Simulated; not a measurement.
# CoPdO₂, settings compared

Run with:

```bash
dft run input.yaml --threads 1 --pin off --max-ram 2560MiB --backend cpu --events-out ev --progress --plain --runs-dir out
```

input.yaml:

```yaml
crystal:
  lattice:
    - [1.470764, 2.547437, 0.0]
    - [-1.470764, 2.547437, 0.0]
    - [0.0, 0.0, 11.997446]
  atoms:
    - { symbol: Co, position: [0.0, 0.0, 0.0] }
    - { symbol: Co, position: [0.0, 0.0, 0.5] }
    - { symbol: O, position: [0.3333, 0.3334, 0.0833] }
    - { symbol: O, position: [0.6666, 0.6667, 0.5833] }
    - { symbol: O, position: [0.3333, 0.3334, 0.4167] }
    - { symbol: O, position: [0.6667, 0.6667, 0.9167] }
    - { symbol: Pd, position: [0.3333, 0.3334, 0.25] }
    - { symbol: Pd, position: [0.6666, 0.6667, 0.75] }
  symmetry: { tolerance: 0.0003 }
kpoints:
  mp_grid: { grid: [7, 7, 2], shift: [0, 0, 0] }
magnetization:
  spin_polarized: false
scf:
  occupations: { method: fermi_dirac }
hamiltonian:
  pseudopotentials: { kind: paw }
  xc: r2scan
basis:
  ecutwfc: 500
output:
  forces: true
  stress: true
  eigenvalues: true
```

Origin of the cell: a known structure type with other elements, at an estimated volume, so it need not be a known compound.

The smearing width isn't typed, so it takes its default of 0.1 eV.

Output of this run (shortened):

```
Warning: the atoms were moved onto the symmetric positions of the space group found under crystal.symmetry.tolerance 3.0e-4 (fractional; no operation is sought that the atoms, as they stand i […]
Pseudopotentials: kind: paw
Pseudopotential: Co, paw, valence charge 17, recommended cutoff 500 eV (meta_gga), Co.paw
Pseudopotential: O, paw, valence charge 6, recommended cutoff 500 eV (meta_gga), O.paw
Pseudopotential: Pd, paw, valence charge 18, recommended cutoff 500 eV (meta_gga), Pd.paw
Functional definition: r2SCAN
  exchange = r2scan_x(k0 = k0, k1 = k1, a1 = a1)
  correlation = r2scan_c
Crystal: 8 atoms, lattice volume = 89.901 Å³
Basis set: ecut = 500 eV, 2299 PW (Γ), exchange–correlation on 96×96×360 points (64 copies of the dense FFT grid, shifted against one another)
Bands: 57, of which v1, the nominal top of the filled ones, is band 47 counted from 1 (46 counted from 0)
[… 12 lines left out …]
Initial density: superposition of atomic densities (neutral atoms: chi_scale 0, normalization atom), corrected by the library's trained network
Functional: x = r2scan, c = r2scan; τ floored in thin density (d = 2e-4 eV/Å³)
SCF iter   1: F=—  HF=-26506.262307 eV  Δρ=2.23e-2  dr2=3.40e-1  dr2_τ=5.28e-1  defer=2
SCF iter   2: F=—  HF=-26506.548982 eV  Δρ=2.51e-2  dr2=3.96e-1  dr2_τ=2.60e-2  defer=16
SCF iter   3: F=—  HF=-26506.502318 eV  Δρ=6.03e-3  dr2=2.23e-2  dr2_τ=6.65e-4  defer=16
SCF iter   4: F=—  HF=-26506.499785 eV  Δρ=1.59e-3  dr2=1.79e-3  dr2_τ=1.15e-4  defer=16
SCF iter   5: F=—  HF=-26506.499447 eV  Δρ=5.11e-4  dr2=2.92e-4  dr2_τ=2.12e-5  defer=16
SCF iter   6: F=—  HF=-26506.499434 eV  Δρ=2.16e-4  dr2=4.27e-5  dr2_τ=1.42e-6  defer=16
SCF iter   7: F=—  HF=-26506.499454 eV  Δρ=2.98e-5  dr2=6.94e-7  dr2_τ=2.07e-7  defer=16
SCF iter   8: F=-26506.499454 eV  HF=-26506.499454 eV  Δρ=1.14e-5  dr2=7.45e-8  dr2_τ=2.23e-9
SCF 1 converged in 8 iterations: F = -26506.499454 eV  dr2 = 7.45e-8
SCF converged after 8 iterations
Free energy (F): -26506.499454 eV
Harris-Foulkes:  -26506.499454 eV  (|F-HF|=5.08e-8)
Internal energy: -26506.407015 eV  (E = F + TS)
E sigma→0 (E₀):  -26506.453234 eV
Entropy (-TS):   -0.092438 eV (-11.555 meV/atom)
Fermi energy:    12.921677 eV
--- Per-component energies (eV) ---
  E_band       = -1233.249726
  E_kinetic    = 2617.790619
  E_local      = -12481.330570  (includes V_loc(G=0)·N_el)
  E_nonlocal   = 1539.019337
  E_hartree    = 5086.362719
  E_xc         = -920.485979
  E_vxc        = -1331.951495  (∫ρ·V_xc dr)
  E_paw        = -11222.446064  (= ΣΔE_a)
  E_vpaw       = -1837.791024  (= ΣTr[D̂ρ^β])
  E_aug_tail   = 0.004419  (compensation charges beyond the density's cutoff)
  E_vtau       = 88.308560  (kinetic-family band-sum trace: ∫τ·v_τ [+ j·A + Jᵃ·Aᵃ] dr)
  E_ewald      = -11123.699147
  E_core_change = -1.622349  (= ΣΔE_core)
  E_smearing   = -0.092438  (= −TS)
  Σ components = -26506.499454   (vs F -26506.499454, Δ=0.00e0)
--- Forces (eV/Å), atoms counted from 1 ---
  atom   1  Co    -0.000000     0.000000     0.000000
[… 2 lines left out …]
  atom   4  O      0.000000     0.000000    -1.184800
  atom   5  O     -0.000000    -0.000000     1.184800
  atom   6  O      0.000000     0.000000     1.184800
  atom   7  Pd     0.000000     0.000000     0.000000
  atom   8  Pd     0.000000     0.000000     0.000000
  max |Σ_I F_I| component: 4.63e-17 eV/Å
--- Stress (GPa, compression-positive) ---
      -18.685500       0.000000       0.000000
       -0.000000     -18.685500       0.000000
        0.000000       0.000000     -12.512113
  P = ⅓ Tr σ = -16.6277 GPa (-166.277 kbar)
```

The same input was run again with these changes:

1. `scf.n_extra_bands` default → 32
2. `hamiltonian.hubbard` default → { sites: [{ species: Pd, l: d, u_eff: 2.0 }], double_counting: amf }; `scf.mixing.preconditioner` default → local_kerker; `hamiltonian.xc` r2scan → pbesol
3. `magnetization` { spin_polarized: false } → { spin_polarized: true } (starts: random); `scf.occupations.method` fermi_dirac → methfessel_paxton; `scf.occupations.width` default → 0.05; typed moments: Co1 1, Co2 0.5, O3 -0.5, O4 2, O5 -4, O6 0.5, Pd7 -4, Pd8 -2
4. `scf.n_extra_bands` default → 16; `scf.occupations.method` fermi_dirac → tetrahedron; `kpoints.mp_grid.grid` [7, 7, 2] → [2, 2, 1]

```
 run          end  SCF iterations  P (GPa)  max force component (eV/Å)  moment (μB)  ΔE(σ→0) (meV/atom)
base    converged               8   -16.63                       1.185            –                   0
   1    converged               8   -16.63                       1.185            –                0.00
   2    converged              15   -19.08                       1.073            –                   –
   3  cut by time              62        –                           –            –                   –
   4    converged              12    -9.66                       1.639            –              144.85
```

Energies are compared only where functional, datasets, charge and starting cell are the same.

Not properties of the system: run 4 (too coarse or loose: `kpoints.mp_grid.grid` = [2, 2, 1]).

Caveats of the base run: no spin polarisation, so a magnetic state may lie lower; the k mesh is coarse if the cell is a metal.

Run 4: forces and stress under tetrahedra may miss the slope of the energy.

The base run took 13 s of wall time on 1 CPU thread(s) of a shared host, from the program's own first density.
